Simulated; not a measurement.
Method: DFT PBE, scalar-relativistic, plane waves, PAW. Cutoff 420 eV, Γ-centred meshes of about 0.25 Å⁻¹ or finer for metals and 0.3 Å⁻¹ for insulators (2π included), Gaussian smearing. No spin polarisation.

These are static total energies at zero pressure.

Two forms of SiGe5 were relaxed alike.

A.

Space group I-4m2 (No. 119). a = 4.033 Å, b = 4.033 Å, c = 17.116 Å, α = 90.00°, β = 90.00°, γ = 90.00°
```
atom  site  symmetry       x       y       z
  Si    2a      -4m2  0.0000  0.0000  0.0000
  Ge    4f      2mm. 0.0000  0.5000  0.4195
  Ge    4e      2mm. 0.5000  0.5000  0.1655
  Ge    2d      -4m2  0.5000  0.0000  0.2500
```

B.

Space group Imm2 (No. 44). a = 4.033 Å, b = 12.097 Å, c = 5.705 Å, α = 90.00°, β = 90.00°, γ = 90.00°
| atom | site | symmetry | x | y | z |
| --- | --- | --- | --- | --- | --- |
| Si | 2a | mm2 | 0.0000 | 0.0000 | 0.0000 |
| Ge | 4d | m.. | 0.5000 | 0.1661 | 0.5000 |
| Ge | 4d | m.. | 0.5000 | 0.3362 | 0.7458 |
| Ge | 2b | mm2 | 0.5000 | 0.0000 | 0.7585 |

**Question.** Which placement of the atoms is lower in energy, and by how much?

**Answer.** They are level within the accuracy (1 meV/atom apart, with B the lower in these runs). The two share one framework of sites and differ in which element sits where. A has Si and Ge ordered on diamond sites, space group I-4m2 (No. 119), 23.2 Å³/atom and a gap of 0.13 eV on its mesh; B has Si and Ge ordered on diamond sites, space group Imm2 (No. 44), 23.2 Å³/atom and a gap of 0.13 eV. Counting Ge atoms around Si (those within 1.25 times the shortest such distance or 1.15 times the sum of covalent radii, 1.27 where that leaves under three), A and B both have Si 4. Both come from trial cells of a structure search.

Kohn–Sham gaps at this level usually fall short of measured ones. Small gaps are read on the mesh alone, and bands can cross between its points. With atoms moved at random, B came back. A had no clear such test and can be a saddle point.

Timing: of two of the runs behind this (PBE cell relaxation; inputs of 6 atoms), the shorter needed 7.7 min of wall time and the longer 18 min, on one thread of Arm Neoverse V2. Launch command: `dft run input.yaml --threads 1 --pin off --max-ram 2560MiB --backend cpu --events-out ev --progress --plain --runs-dir out`. The hosts were shared, so the times are rough. The program was a development build.
